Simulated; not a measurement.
GaN (rocksalt), relaxed with r2SCAN, was run under altered settings. All numbers are computed, without spin polarisation but where a row says otherwise.

```
Ga N
1.0
     0.00000    2.10852    2.10852
     2.10852    0.00000    2.10852
     2.10852    2.10852    0.00000
Ga N
1 1
Direct
  0.00000 0.00000 0.00000
  0.50000 0.50000 0.50000
```

The base run's other keys:
```yaml
kpoints:
  mp_grid: { grid: [8, 8, 8] }
hamiltonian:
  xc: pbe
scf:
  occupations: { method: fixed }
  n_extra_bands: 4
```

It takes 6 iterations with 339 plane waves at 420 eV and 29 k points, and leaves a mean stress of +8.21 GPa. The gap over this mesh is 0.662 eV. It ran on 4 threads of Arm Neoverse N1, on a shared host.

Outcomes, with energy and stress as changes against the base:
```tsv
setting	outcome	ΔF (meV/atom)	Δ mean stress (GPa)	gap on the mesh (eV)	iterations	wall time
scf.eigensolver.kind: dense	converged	0.0	0.00	0.662	6	5.2 s
scf.occupations: methfessel_paxton 0.2	converged	0.0	-0.02	0.661	5	0.62 s
scf.max_iter: 2	not converged	–	–	–	2	0.4 s
scf.mixing.beta: 0.05	converged	0.0	0.00	0.662	7	0.61 s
scf.occupations: gaussian 0.2	converged	0.0	+0.02	0.662	6	0.61 s
scf.occupations: cold 0.05	converged	0.0	0.00	0.662	5	0.62 s
scf.occupations: cold 1.5	converged	+96	-1.08	–	7	0.63 s
basis.xc_grid: 3	converged	0.0	0.00	0.662	6	0.62 s
basis.ecutwfc: 500	converged	-3.7	-0.02	0.663	6	0.64 s
basis.ecutwfc: 200	converged, warned	+5637	+19.93	none	7	0.44 s
hamiltonian.xc: scan	refused	–	–	–	–	0.02 s
hamiltonian.xc: pbesol	converged	–	-7.84	0.581	6	0.66 s
```
A dash marks a value that wasn't obtained or can't be compared. Stress is positive in compression. The base took 0.76 s.

- scf.max_iter: 2. The run did not converge. It stopped after 2 iterations; the base needs 6. Nothing that it printed is a property of the solid. Error: did not converge after 2 iterations: dr2 = 8.93e-5 (threshold 1.00e-7), under the density mixer `msr1`, which `scf.mixing.algorithm: auto` chose by the deck's other keys (type `scf.mixing.algorithm: msr1` to keep it) […]
- scf.occupations: cold 1.5. The free energy moves by +96 meV an atom, the mean stress by -1.08 GPa and the gap on the mesh by +0.049 eV (to 0.710). The term −TS is +185 meV an atom, of a sign that arises since this scheme's broadening is partly negative. A width of 1.5 eV moves electrons across a gap of 0.66 eV: this is no longer the ground state.
- basis.ecutwfc: 500. 531 plane waves in place of 339. The free energy moves by -3.7 meV an atom, the mean stress by -0.02 GPa and the gap on the mesh by +0.002 eV (to 0.663). The base cutoff was converged to that degree.
- basis.ecutwfc: 200. 113 plane waves in place of 339. The free energy moves by +5637 meV an atom, the mean stress by +19.93 GPa and the gap on the mesh by -0.723 eV (no gap is left). The basis is too small: these are errors of the cutoff. Warned: band overlap at count, cutoff below recommended, metallic iterate.
- hamiltonian.xc: scan. The program doesn't start. Error: YAML parse error: line 12 column 7: hamiltonian.xc: unknown variant `scan`, expected one of […]
- hamiltonian.xc: pbesol. The mean stress moves by -7.84 GPa and the gap on the mesh by -0.081 eV (to 0.581). It's another functional on the same cell, so totals aren't comparable.

Within 1 meV an atom, 0.1 GPa and 0.005 eV of the base stay: scf.eigensolver.kind: dense; scf.occupations: methfessel_paxton 0.2; scf.mixing.beta: 0.05; scf.occupations: gaussian 0.2; scf.occupations: cold 0.05; basis.xc_grid: 3.
